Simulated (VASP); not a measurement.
Input of a VASP 6.6.1 run:

File POSCAR:

```
SiC
1.0
    0.0000000000      2.2526106000      2.2526106000
    4.5052211900      2.2526106000     -2.2526106000
   -4.5052211900      2.2526106000     -2.2526106000
C Si
4 4
Direct
    0.0000000000      0.8750000000      0.6250000000
    0.0000000000      0.3750000000      0.1250000000
    0.0000000000      0.7500000000      0.2500000000
    0.5000000000      0.7500000000      0.7500000000
    0.5000000000      0.8750000000      0.1250000000
    0.5000000000      0.3750000000      0.6250000000
    0.0000000000      0.2500000000      0.7500000000
    0.5000000000      0.2500000000      0.2500000000
```

INCAR.step1

```
  ALGO = Normal
  EDIFF = 1E-6
  ENCUT = 520
  GGA = PS
  ISIF = 2
  ISMEAR = 0
  KPAR = 2
  LASPH = True
  LCHARG = True
  LREAL = False
  LWAVE = False
  NELM = 80
  PREC = Accurate
  SIGMA = 0.02
```

The input KPOINTS.step1:

```
k-points
0
Gamma
  8 5 5
```

File INCAR.step2:

```
  ALGO = Normal
  EDIFF = 1E-6
  ENCUT = 520
  GGA = PS
  ICHARG = 11
  ISIF = 2
  ISMEAR = 0
  KPAR = 2
  LASPH = True
  LCHARG = False
  LREAL = False
  LWAVE = False
  NELM = 80
  PREC = Accurate
  SIGMA = 0.05
```

File KPOINTS.step2:

```
path GXSRAZGYX1A1TY,ZT
10
line-mode
reciprocal
 0.0000000000  0.0000000000  0.0000000000  G
 0.0000000000  0.3750000006  0.3750000006  X

 0.0000000000  0.3750000006  0.3750000006  X
 0.0000000000  0.0000000000  0.5000000000  S

 0.0000000000  0.0000000000  0.5000000000  S
 0.5000000000  0.0000000000  0.5000000000  R

 0.5000000000  0.0000000000  0.5000000000  R
 0.5000000000  0.3750000006  0.3750000006  A

 0.5000000000  0.3750000006  0.3750000006  A
 0.5000000000  0.0000000000  0.0000000000  Z

 0.5000000000  0.0000000000  0.0000000000  Z
 0.0000000000  0.0000000000  0.0000000000  G

 0.0000000000  0.0000000000  0.0000000000  G
 0.0000000000 -0.5000000000  0.5000000000  Y

 0.0000000000 -0.5000000000  0.5000000000  Y
 0.0000000000 -0.3750000006  0.6249999994  X1

 0.0000000000 -0.3750000006  0.6249999994  X1
 0.5000000000 -0.3750000006  0.6249999994  A1

 0.5000000000 -0.3750000006  0.6249999994  A1
 0.5000000000 -0.5000000000  0.5000000000  T

 0.5000000000 -0.5000000000  0.5000000000  T
 0.0000000000 -0.5000000000  0.5000000000  Y

 0.5000000000  0.0000000000  0.0000000000  Z
 0.5000000000 -0.5000000000  0.5000000000  T
```

Potentials or basis: VASP PAW PBE potentials, release 64 (C, Si).

Command:

```sh
$ cat potpaw_PBE.64/C/POTCAR potpaw_PBE.64/Si/POTCAR > POTCAR
$ cp INCAR.step1 INCAR
$ cp KPOINTS.step1 KPOINTS
$ mpirun -np 2 vasp_std > vasp.out
$ cp INCAR.step2 INCAR
$ cp KPOINTS.step2 KPOINTS
$ mpirun -np 2 vasp_std > vasp.out
```

**Question.** What does it give for the band gap along the path?

**Answer.** None (metal or under the smearing width).

Levels at the corners of the path, in eV from the Fermi level:
| point | band 14 | band 15 | band 16 | band 17 | band 18 | band 19 |
| --- | --- | --- | --- | --- | --- | --- |
| Γ | -0.68 | -0.17 | 0.18 | 0.50 | 0.82 | 2.16 |
| X | -2.30 | -1.95 | -0.67 | 1.49 | 2.15 | 2.73 |
| X | -2.30 | -1.95 | -0.67 | 1.49 | 2.15 | 2.73 |
| S | -1.19 | -1.13 | -0.51 | 1.01 | 2.71 | 3.01 |
| S | -1.19 | -1.13 | -0.51 | 1.01 | 2.71 | 3.01 |
| R | -3.10 | -2.81 | -2.34 | 1.04 | 1.69 | 2.58 |
| R | -3.10 | -2.81 | -2.34 | 1.04 | 1.69 | 2.58 |
| A | -2.19 | -2.16 | -1.69 | 0.15 | 1.39 | 1.41 |
| A | -2.19 | -2.16 | -1.69 | 0.15 | 1.39 | 1.41 |
| Z | -4.78 | -2.24 | -1.28 | 2.96 | 2.99 | 3.55 |
| Z | -4.78 | -2.24 | -1.28 | 2.96 | 2.99 | 3.55 |
| Γ | -0.68 | -0.17 | 0.18 | 0.50 | 0.82 | 2.16 |
| Γ | -0.68 | -0.17 | 0.18 | 0.50 | 0.82 | 2.16 |
| Y | -2.07 | -1.96 | -1.02 | 0.79 | 1.75 | 3.12 |
| Y | -2.07 | -1.96 | -1.02 | 0.79 | 1.75 | 3.12 |
| X1 | -2.30 | -1.95 | -0.67 | 1.49 | 2.15 | 2.73 |
| X1 | -2.30 | -1.95 | -0.67 | 1.49 | 2.15 | 2.73 |
| A1 | -2.19 | -2.16 | -1.69 | 0.15 | 1.39 | 1.41 |
| A1 | -2.19 | -2.16 | -1.69 | 0.15 | 1.39 | 1.41 |
| T | -1.85 | -1.44 | -1.12 | -0.23 | 0.43 | 0.78 |
| T | -1.85 | -1.44 | -1.12 | -0.23 | 0.43 | 0.78 |
| Y | -2.07 | -1.96 | -1.02 | 0.79 | 1.75 | 3.12 |
| Z | -4.78 | -2.24 | -1.28 | 2.96 | 2.99 | 3.55 |
| T | -1.85 | -1.44 | -1.12 | -0.23 | 0.43 | 0.78 |

Caveat: the log is that of the step along the path at fixed density, whose energy, stress, charges and moments have no meaning.

Cost: the PBEsol band structure behind this (8 atoms in its input) needed 2 min (wall time) on 2 MPI ranks of AMD EPYC 7R13 (Zen 3). The host was shared with other jobs.
